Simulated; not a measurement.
**5 guesses for In2GeS and where they end**

These are results of DFT PBE, scalar-relativistic, plane waves, PAW, not measurements. All cells share a 420 eV cutoff and Γ-centred k meshes spaced at most about 0.3 Å⁻¹ (about 0.25 or finer for metals, 2π included). No spin polarisation in the final relaxations.

Each guess was relaxed in cell and atoms at zero pressure, within the symmetry of its start. These are static total energies at zero pressure. Coordination counts Ge or S atoms around In (for each partner element, those within 1.25 times its shortest distance or 1.15 times the sum of covalent radii, where it is the nearest in units of that sum or under 1.3; a plus sign parts groups by distance over the sum of covalent radii; the shortest distance is added where it exceeds 1.18 times the sum of covalent radii).

```tsv
guess	made from	start group	V start (Å³/atom)	end group	V end (Å³/atom)	coordination at the end	gap on mesh (eV)	E over the lowest end (meV/atom)
1	TmIn2Sn type	P4/mmm	22.3	P4/mmm	22.4	In 8	0	194
2	random cell	P6/mmm	23.1	P6/mmm	31.8	In 3 from 3.2 Å	0	514
3	random cell	P4/mmm	23.3	P4/mmm	24.3	In 2	0	171
4	AgSbSe2 type	P4/mmm	21.3	P4/mmm	23.2	In 6	0	0
5	BaAgO2 type	P4/mmm	21.1	?	?	?	?	?
```

Guess 5 as it starts:

```
In Ge S
1.0
     4.60264    0.00000    0.00000
     0.00000    4.60264    0.00000
     0.00000    0.00000    3.98033
In Ge S
2 1 1
Direct
  0.00000 0.50000 0.00000
  0.50000 0.00000 0.00000
  0.00000 0.00000 0.00000
  0.50000 0.50000 0.50000
```

Question: Predict the end of this guess and its energy over the lowest end.

Answer: It ends in space group P4/mmm (No. 123), with a = 5.496 Å, c = 3.085 Å, 23.3 Å³/atom and no gap. It lies 216 meV/atom over the lowest end, above guess 1 and below guess 2. Counting Ge or S atoms around In, this end has In 2+4 and the lowest (guess 4) has In 6.

```
In Ge S
1.0
     5.49567    0.00000    0.00000
     0.00000    5.49567    0.00000
     0.00000    0.00000    3.08459
In Ge S
2 1 1
Direct
  0.00000 0.50000 0.00000
  0.50000 0.00000 0.00000
  0.00000 0.00000 0.00000
  0.50000 0.50000 0.50000
```

Energies over the elements count from the elements' standard structures at the same level, with no fitted energy shifts.

Question: Is the lowest end bound against the elements?

Answer: Yes: its formation energy is −0.14 eV/atom. It lies below the elements, which doesn't yet make it stable against other compounds or structures.

The reference form of S is held partly by dispersion forces, which this level lacks. Cells relaxed within their symmetry can be saddle points. A lower structure may well exist outside this small set. Some structure types and database cells were kept out of the candidates from the start, so a known form may be missing.

Cost: 5 of the runs behind this (PBE cell relaxation; inputs of 4 atoms) needed 1.8 to 2.8 min of wall time each (median 1.9 min), on one thread of Arm Neoverse V2. Launch command: `dft run input.yaml --threads 1 --pin off --max-ram 2560MiB --backend cpu --events-out ev --progress --plain --runs-dir out`. The hosts were shared with other jobs. The program was a development build.
